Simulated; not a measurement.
# LiCl: a single-point run

Aim: a sound single-point run of LiCl. The structure is shown as the input types it. The cell is built on a prototype (zincblende) and needn't be the phase found in nature.

Computed with an electronic-structure code (density functional or hybrid calculation with the settings of its input, plane waves (as first typed), unless a step's input says otherwise).

5 further runs of the same task are left out: 2 for a known fault of the program, 3 that didn't finish.

## (1) The system as given

Symmetry: F-43m, No. 216, cubic system. The conventional cell has a = 5.466 Å, b = 5.466 Å, c = 5.466 Å, α = 90.00°, β = 90.00°, γ = 90.00°. Li (site symmetry -43m) has 4 Cl at 2.37 Å as nearest neighbours. Cl (site symmetry -43m) has 4 Li at 2.37 Å as nearest neighbours.

Structure file:

```xyz
2
Lattice="0.0000 2.7330 2.7330 2.7330 0.0000 2.7330 2.7330 2.7330 0.0000" Properties=species:S:1:pos:R:3 pbc="T T T"
Li    0.0000    0.0000    0.0000
Cl    1.3665    1.3665    1.3665
```

## (2) Running it

input.yaml reads:

```yaml
crystal:
  lattice:
    - [0.0, 2.7330425439, 2.7330425439]
    - [2.7330425439, 0.0, 2.7330425439]
    - [2.7330425439, 2.7330425439, 0.0]
  atoms:
    - { symbol: Li, position: [0.0, 0.0, 0.0] }
    - { symbol: Cl, position: [0.25, 0.25, 0.25] }
kpoints:
  mp_grid: { grid: [6, 6, 6] }
hamiltonian:
  xc: r2scan
scf:
  occupations: { method: fixed }
  n_extra_bands: 4
  max_iter: 100
output:
  forces: true
  stress: true
  eigenvalues: true
basis:
  ecutrho_ratio: 1
```

Launch:

```
$ dft run input.yaml --threads 4 --pin off --max-ram 3686MiB --backend cpu --events-out ev --progress --plain --runs-dir out
```

**Question.** How will this run end, and is anything wrong with its input?

This run ends as converged, with warnings (cutoff below recommended). Its log warns: «basis.ecutrho_ratio = 1 (ecutrho = 500 eV) is below the records' recommended 2000 eV»

Look at the input: basis.ecutrho_ratio is 1. The density cutoff must be at least four times the energy cutoff of the waves.

To check: delete basis.ecutrho_ratio (the default then holds).

Timing: of two timed runs behind this (inputs of 2 atoms), the shorter took 0.82 s of wall time and the longer 1.1 s, on 4 threads of Arm Neoverse V1. Among them: r2SCAN single point, 1.1 s. The hosts were shared with other jobs. The program was a development build.
